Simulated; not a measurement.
A crystal relaxed with r2SCAN in a plane-wave code has space group P4/mmm (No. 123) and a = 4.810 Å, c = 6.780 Å.

| atom | site | x | y | z |
| --- | --- | --- | --- | --- |
| Rb | 1a | 0.0000 | 0.0000 | 0.0000 |
| Xx | 1b | 0.0000 | 0.0000 | 0.5000 |
| Ag | 1d | 0.5000 | 0.5000 | 0.5000 |
| Xx | 1c | 0.5000 | 0.5000 | 0.0000 |

r2SCAN gives an indirect gap of 1.53 eV, from R to Γ; the least direct gap is 1.93 eV at Γ. The HSE06 gap is indirect, 2.10 eV (R to Γ), below the direct gap of 2.47 eV at Γ. PBE gives an indirect gap of 0.97 eV, from R to Γ; the least direct gap is 1.38 eV at Γ. Meshes: r2SCAN 6×6×4, HSE06 4×4×4, PBE 6×6×4. r2SCAN's ε∞ is 4.2 along all three axes, to this precision.

Q: Which element is Xx?
A. I
B. Br
C. F
D. Cl

A: A. Xx is I: RbAgI2 as one 4-atom ordering (P4/mmm) on the rocksalt lattice. Rb is surrounded by 6 I at 3.39–3.40 Å; I is surrounded by 2 Rb at 3.39 Å and 4 Ag at 3.40 Å; Ag is surrounded by 6 I at 3.39–3.40 Å; I is surrounded by 2 Ag at 3.39 Å and 4 Rb at 3.40 Å.

All values are calculated for a non-magnetic cell, which may be hypothetical.

Spin-orbit coupling is left out, which matters wherever the heavy atoms make up the band edges.

The meshes of the hybrids are coarse, so their gaps aren't converged to the digits shown.

Run times: 7 timed runs behind this (inputs of 4 atoms) took 12 s to 3.5 min of wall time each (median 43 s), on 2 threads of Arm Neoverse V1. Of these: PBE band structure, 12 s; r2SCAN single point, 16 s; PBE relaxation, 23 s; r2SCAN relaxation, 43 s; HSE06 single point, 2.9 min. The times give a sense of scale, and aren't a controlled comparison. The hosts were shared, so the times are rough. The program was a development build.
